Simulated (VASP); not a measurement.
# HfSiO₄: convergence, self-consistent run

HfSiO₄, Cm (no. 8), 12 atoms in the cell. RevPBE; PAW potentials Hf_pv, Si, O (PBE set). VASP 6.6.1. The cell is changed on purpose: last atom moved by 0.08 Å along z, cell strained by -1.0% along z.

Wanted: energy within 2 meV/atom; forces within 0.01 eV/Å.

What the run is for: forces.

Caution: the series after EDIFF ran at its loose choice, so their scatter is partly unfinished convergence.

POSCAR:
```
HfSiO4
1.0
   -3.2862500000      3.2862500000      2.9517840000
    3.2862500000     -3.2862500000      2.9517840000
    3.2862500000      3.2862500000     -2.9517840000
Hf Si O
2 2 8
Direct
    0.0000000000      0.0000000000      0.0000000000
    0.7500000000      0.2500000000      0.5000000000
    0.5000000000      0.5000000000      0.0000000000
    0.2500000000      0.7500000000      0.5000000000
    0.6802000000      0.4957000000      0.8155000000
    0.2457000000      0.9302000000      0.3155000000
    0.6802000000      0.8647000000      0.1845000000
    0.6147000000      0.9302000000      0.6845000000
    0.0698000000      0.3853000000      0.3155000000
    0.5043000000      0.3198000000      0.1845000000
    0.0698000000      0.7543000000      0.6845000000
    0.1487156200      0.3332156200      0.8155000000
```

The series start from Plane-wave cutoff (eV): 520; k-point mesh: 5 × 5 × 5; Precision mode (PREC): Accurate; Electronic threshold (eV): 1e-6; Bands in all (NBANDS): 58; Aspherical gradient terms in the spheres (LASPH): yes; Projection operators (LREAL): Auto, ROPT -0.00025; Electronic algorithm: ALGO=Normal; Placing of the Fermi level (EFERMI): EFERMI=MIDGAP; Support grid and gradient cutoff: ADDGRID=False GGA_COMPAT=False. Each series keeps the choices made before it, and each single choice may use up half of a tolerance.

## Plane-wave cutoff (eV)

| Plane-wave cutoff (eV) | Energy less reference (meV/atom) | Forces, largest deviation (eV/Å) | SCF iterations | Time (s) |
|---|---|---|---|---|
| 320 | -83.7 | 0.054 | 14 | 33 |
| 400 | -10.1 | 0.010 | 15 | 48 |
| 460 | 4.5 | 0.020 | 15 | 65 |
| 520 | 6.9 | 0.023 | 15 | 83 |
| 600 | 4.4 | 0.018 | 15 | 103 |
| 700 | 1.0 | 0.007 | 15 | 93 |
| 840 (reference) | 0.0 | 0.000 | 15 | 167 |

Chosen: 840; the next looser run is off by more than half of the tolerance, so convergence isn't shown beyond this value.

## k-point mesh

| k-point mesh | Energy less reference (meV/atom) | Forces, largest deviation (eV/Å) | SCF iterations | Time (s) |
|---|---|---|---|---|
| 2 × 2 × 2 | 3.0 | 0.013 | 15 | 32 |
| 3 × 3 × 3 | 0.1 | 0.001 | 15 | 68 |
| 4 × 4 × 4 | 0.0 | 0.000 | 15 | 105 |
| 5 × 5 × 5 | 0.0 | 0.000 | 15 | 167 |
| 6 × 6 × 6 | 0.0 | 0.000 | 15 | 263 |
| 8 × 8 × 8 (reference) | 0.0 | 0.000 | 15 | 569 |

Chosen: 3 × 3 × 3, the loosest value from which every tighter one stays within half of the tolerance.

## Precision mode (PREC)

| Precision mode (PREC) | Energy less reference (meV/atom) | Forces, largest deviation (eV/Å) | SCF iterations | Time (s) |
|---|---|---|---|---|
| SingleN | -0.2 | 0.007 | 15 | 20 |
| Normal | 0.1 | 0.006 | 15 | 23 |
| Accurate (reference) | 0.0 | 0.000 | 15 | 68 |

Chosen: Accurate; the one before it in the list is off by more than half of the tolerance.

## Electronic threshold (eV)

| Electronic threshold (eV) | Energy less reference (meV/atom) | Forces, largest deviation (eV/Å) | SCF iterations | Time (s) |
|---|---|---|---|---|
| 0.001 | 0.0 | 0.009 | 11 | 52 |
| 0.0001 | 0.0 | 0.001 | 13 | 59 |
| 1e-5 | 0.0 | 0.000 | 14 | 63 |
| 1e-6 | 0.0 | 0.000 | 15 | 68 |
| 1e-7 | 0.0 | 0.000 | 16 | 65 |
| 1e-8 (reference) | 0.0 | 0.000 | 16 | 70 |

Chosen: 0.0001.

## Bands in all (NBANDS)

| Bands in all (NBANDS) | Energy less reference (meV/atom) | Forces, largest deviation (eV/Å) | SCF iterations | Time (s) |
|---|---|---|---|---|
| 39 | 0.0 | 0.002 | 12 | 36 |
| 40 | 0.0 | 0.001 | 13 | 44 |
| 42 | 0.0 | 0.002 | 13 | 45 |
| 47 | 0.0 | 0.001 | 13 | 45 |
| 58 | 0.0 | 0.001 | 13 | 59 |
| 78 (reference) | 0.0 | 0.000 | 13 | 66 |

Chosen: 39.

## Aspherical gradient terms in the spheres (LASPH)

| Aspherical gradient terms in the spheres (LASPH) | Energy less reference (meV/atom) | Forces, largest deviation (eV/Å) | SCF iterations | Time (s) |
|---|---|---|---|---|
| no | 0.5 | 0.008 | 12 | 36 |
| yes (reference) | 0.0 | 0.000 | 12 | 36 |

Chosen: yes; the one before it in the list is off by more than half of the tolerance.

## Projection operators (LREAL)

| Projection operators (LREAL) | Energy less reference (meV/atom) | Forces, largest deviation (eV/Å) | SCF iterations | Time (s) |
|---|---|---|---|---|
| Auto, ROPT -0.005 | -1.8 | 0.145 | 12 | 34 |
| Auto, ROPT -0.002 | -2.1 | 0.182 | 12 | 33 |
| Auto, ROPT -0.001 | -0.7 | 0.011 | 12 | 33 |
| Auto, ROPT -0.0005 | -0.2 | 0.009 | 12 | 39 |
| Auto, ROPT -0.00025 | -0.3 | 0.008 | 12 | 36 |
| Auto, ROPT -0.0001 | -0.3 | 0.002 | 12 | 37 |
| False (reference) | 0.0 | 0.000 | 12 | 28 |

Chosen: Auto, ROPT -0.0001.

The chosen value ran slower here than the next tighter one.

## Electronic algorithm

| Electronic algorithm | Energy less reference (meV/atom) | Forces, largest deviation (eV/Å) | SCF iterations | Time (s) |
|---|---|---|---|---|
| ALGO=Normal | 0.0 | 0.000 | 12 | 37 |
| ALGO=Fast | 0.0 | 0.002 | 19 | 60 |
| ALGO=VeryFast (reports convergence, but is far off) | 153.7 | 0.287 | 55 | 99 |
| ALGO=All ISEARCH=1 | 0.0 | 0.008 | 17 | 57 |
| ALGO=All ISEARCH=0 | 0.0 | 0.008 | 17 | 56 |
| ALGO=Damped TIME=0.4 | 0.0 | 0.003 | 38 | 89 |
| ALGO=Damped TIME=0.1 | 0.0 | 0.007 | 77 | 153 |
| ALGO=Old Fast | 0.0 | 0.003 | 13 | 46 |

Chosen: ALGO=Normal; no other choice that stays within half of the tolerance saves 30 % of the time.

All of these runs have EDIFF = 0.0001, as chosen above, so part of the differences may be unfinished self-consistency or another electronic state.

## Placing of the Fermi level (EFERMI)

| Placing of the Fermi level (EFERMI) | Energy less reference (meV/atom) | Forces, largest deviation (eV/Å) | SCF iterations | Time (s) |
|---|---|---|---|---|
| EFERMI=MIDGAP | 0.0 | 0.000 | 12 | 37 |
| EFERMI=LEGACY | 0.0 | 0.000 | 12 | 45 |

Chosen: EFERMI=MIDGAP.

## Support grid and gradient cutoff

| Support grid and gradient cutoff | Energy less reference (meV/atom) | Forces, largest deviation (eV/Å) | SCF iterations | Time (s) |
|---|---|---|---|---|
| ADDGRID=False GGA_COMPAT=False | 0.0 | 0.000 | 12 | 37 |
| ADDGRID=True GGA_COMPAT=False | 0.0 | 0.000 | 12 | 74 |
| ADDGRID=False GGA_COMPAT=True | 0.0 | 0.000 | 12 | 44 |

Chosen: ADDGRID=False GGA_COMPAT=False.

## All choices together

| Input | Energy less reference (meV/atom) | Forces, largest deviation (eV/Å) | Time (s) |
|---|---|---|---|
| the program's defaults (naive) | -10.4 | 0.006 | 5.3 |
| chosen settings | -0.2 | 0.004 | 37 |
| reference settings throughout | 0.0 | 0.000 | 505 |

The chosen settings stay within the tolerance of the reference run, but the reference itself isn't shown to be converged in: Plane-wave cutoff (eV).

## The input

INCAR:
```
SYSTEM = HfSiO4
  GGA = RE
  ISMEAR = 0
  SIGMA = 0.03
  LWAVE = .False.
  LCHARG = .False.
  ISIF = 2
  PREC = Accurate
  LASPH = .True.
  LREAL = Auto
  ALGO = Normal
  EDIFF = 1E-4
  NELM = 120
  GGA_COMPAT = .False.
  ENCUT = 840
  EFERMI = MIDGAP
  KPAR = 8
  NBANDS = 39
  ROPT = -0.0001 -0.0001 -0.0001
  ADDGRID = .False.
```

KPOINTS:
```
Automatic mesh
0
Gamma
  3 3 3
  0 0 0
```

Commands:
```
cat potpaw_PBE.64/Hf_pv/POTCAR potpaw_PBE.64/Si/POTCAR potpaw_PBE.64/O/POTCAR > POTCAR
mpirun -np 8 vasp_std > vasp.out
```

The chosen input took VASP 6.6.1 37 s on 8 cores (Intel Xeon 6975P-C (Granite Rapids)), a shared host.

## An input that fails: k-point groups that do not divide the ranks

VASP's message: M_divide: can not subdivide            8 nodes by           7.

Changes against the starting input:
```
- NELM = 120
- KPAR = 8
+ NELM = 72
+ KPAR = 7
```
